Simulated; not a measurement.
Theory: DFT PBE, scalar-relativistic, plane waves, PAW. Cutoff 420 eV, Γ-centred meshes of about 0.25 Å⁻¹ or finer for metals and 0.3 Å⁻¹ for insulators (2π included), Gaussian smearing. No spin polarisation.

Structures of B3C2, relaxed with PBE:

#1.

```
B C
1.0
     2.87166    1.65795    3.91243
    -2.87166    1.65795    3.91243
     0.00000   -3.31590    3.91243
B C
9 6
Direct
  0.01278 0.32096 0.01278
  0.32096 0.01278 0.01278
  0.01278 0.01278 0.32096
  0.67527 0.20012 0.20012
  0.20012 0.20012 0.67527
  0.79710 0.27178 0.79710
  0.27178 0.79710 0.79710
  0.79710 0.79710 0.27178
  0.20012 0.67527 0.20012
  0.04624 0.59765 0.04624
  0.59765 0.04624 0.04624
  0.04624 0.04624 0.59765
  0.50757 0.50757 0.50757
  0.39555 0.39555 0.39555
  0.61876 0.61876 0.61876
```

#2.

```
B C
1.0
    -1.36197    1.36197    9.60662
     1.36197   -1.36197    9.60662
     1.36197    1.36197   -9.60662
B C
6 4
Cartesian
  0.0000 0.0000 11.3960
  0.0000 0.0000 7.8172
  0.0000 0.0000 0.0000
  0.0000 0.0000 15.6731
  0.0000 0.0000 3.5402
  1.3620 0.0000 4.8033
  0.0000 1.3620 2.8134
  1.3620 0.0000 8.6663
  1.3620 0.0000 0.9403
  0.0000 1.3620 6.7932
```

With PBE the energies per atom relative to #1 are: #2 +85 meV.

Question: What do the differences become with r2SCAN (500 eV) at these PBE geometries?

Answer: The order stays #1 < #2.

```tsv
cell	group	coarse PBE screen (meV/atom, to 10)	PBE, fine mesh (meV/atom)	r2SCAN at the PBE cell (meV/atom)	r2SCAN pressure (GPa)	gap PBE (eV)	gap r2SCAN (eV)
#1	R3m	0	0	0	-2.3	0.00	0.00
#2	I-4m2	90	85	88	-1.2	0.00	0.00
```

Energies count from #1, gaps are read on the mesh, and pressure is positive in compression.

Even the lowest cell shown lies +0.41 eV/atom against the elements' standard structures at this level. In R3m an odd number of electrons in the primitive cell allows no gap without spin; a larger cell or a magnetic state could open one. A magnetic state wasn't ruled out in cells without spin, among them R3m. Trial moments fell under 0.15 μB along the way in R3m and I-4m2; another start might hold them. Cells relaxed within their symmetry can be saddle points.

Wall times with 10 to 15 atoms in the input, where recorded: PBE single point (4 runs), 65 s to 1.7 min each; r2SCAN single point (2 runs), 52 s to 2.9 min each; PBE cell relaxation (2 runs), 2.9 to 9.1 min each. They ran on one thread of Intel Xeon at 2.5 GHz (Skylake/Cascade Lake). Launch command: `dft run input.yaml --threads 1 --pin off --max-ram 2560MiB --backend cpu --events-out ev --progress --plain --runs-dir out`. Each time covers all that its run computed. The hosts were shared with other jobs. The program was a development build.
